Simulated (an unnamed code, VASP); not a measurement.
Ni in VASP and in the unnamed code

The input INCAR:

```
SYSTEM = Ni
PREC = Accurate
ENCUT = 520
EDIFF = 1E-7
ISMEAR = -1
SIGMA = 0.1
LREAL = .False.
LASPH = .True.
NELM = 80
ALGO = Normal
ISIF = 2
LWAVE = .False.
LCHARG = .True.
GGA = PE
LELF = .True.
LVHAR = .True.
NBANDS = 11
```

File KPOINTS:

```
Automatic mesh
0
Gamma
  25 25 25
  0 0 0
```

Contents of POSCAR:

```
Ni
1.0
    0.0000000000      1.8029097120      1.8029097120
    1.8029097120      0.0000000000      1.8029097120
    1.8029097120      1.8029097120      0.0000000000
Ni
1
Direct
    0.0000000000      0.0000000000      0.0000000000
```

Input for the unnamed code:

```yaml
crystal:
  lattice:
    - [0.0, 1.802909712, 1.802909712]
    - [1.802909712, 0.0, 1.802909712]
    - [1.802909712, 1.802909712, 0.0]
  atoms:
    - { symbol: Ni, position: [0.0, 0.0, 0.0] }
hamiltonian:
  xc: pbe
  pseudopotentials:
    kind: paw
    paw:
      Ni: "pseudopotentials/Ni.paw"
basis:
  ecutwfc: 420
  fft_grid_basis: typed
kpoints:
  mp_grid: { grid: [25, 25, 25], shift: [0, 0, 0] }
magnetization:
  spin_polarized: false
scf:
  occupations: { method: fermi_dirac, width: 0.1 }
output:
  stress: true
```

Alike in both runs: task single point; functional PBE; k mesh 25 × 25 × 25; occupations fermi-dirac, width 0.1 eV; no spin polarisation.

|  | VASP | unnamed code |
| --- | --- | --- |
| version | VASP 6.6.1 | unnamed code |
| potentials or method | VASP PAW PBE potentials, release 64 (Ni) | plane waves (420 eV) with PAW, scalar-relativistic |
| plane-wave cutoff (eV) | 520 | 420 |
| valence electrons in the cell | 10 | 18 |

```tsv
	VASP	unnamed code	unnamed code less VASP
pressure (GPa)	-12.5	-12.7	-0.23
```

The two sets of potentials don't hold the same shells in valence.

Caveats: the run has no spin polarisation. Spin polarisation is off, so any magnetic state and its effect on volume and gap are missing.
